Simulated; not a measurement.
**LiTaO₃ at a changed volume: Ta-181 nuclear quadrupole resonance**

Cell: an entry of the Crystallography Open Database (COD), relaxed with PBE at fixed cell and then changed (volume scaled by 1.04, ions relaxed).

Space group R3c:H (No. 161); a = 5.2211, c = 13.9619 Å, γ = 120.00°.

```csv
site,Wyckoff,site symmetry,x,y,z
Li,6a,3.,0.0000,0.0000,0.7126
Ta,6a,3.,0.0000,0.0000,0.9945
O,18b,1,0.6754,0.7191,0.5924
```

One atom of each set is listed; the run and its k-mesh use a cell of 10 atoms with edges of 5.54, 5.54, 5.54 Å.

Method: Kohn–Sham DFT, PBE, plane waves and PAW, scalar-relativistic, 420 eV cutoff, Γ-centred 7×7×7 k-points, Fermi–Dirac smearing 0.02 eV.

Ta-181: I = 7/2, Q = 3170 mb (year-2017 value). Static lattice, zero field.

Question: The simulated lines lie at 20.0, 40.1, 60.1 MHz. What are |C_Q|, η and |V_zz| at Ta?

Answer: For I = 7/2 and η = 0 the lines are |C_Q|/14 times 1, 2 and 3; η shifts the lowest up most. Here |C_Q| = 281 MHz, η = 0.00 and |V_zz| = 3.66 × 10²¹ V/m². The calculation gives V_zz positive; the lines don't show the sign. The site has 6 O at 1.92–2.10 Å.

An axis of threefold or higher order runs through Ta, so V_zz lies along it and η is zero.

Without spin–orbit coupling the gradients at and beside Ta can be off by some per cent, at some sites by more. With these PAW files V_zz is typically within 2 to 3 % of all-electron values, but misses above 10 % occur on Ta.

Cost: the run behind this (10 atoms in its input) took 15 s of wall time on 4 threads of Intel Xeon 6975P-C (Granite Rapids), with a peak memory of 0.62 GiB. Command: `dft run input.yaml --threads 4 --pin off --max-ram 8192MiB --backend cpu --events-out ev --progress --plain --runs-dir out`. The host was shared, and the program was a development build.
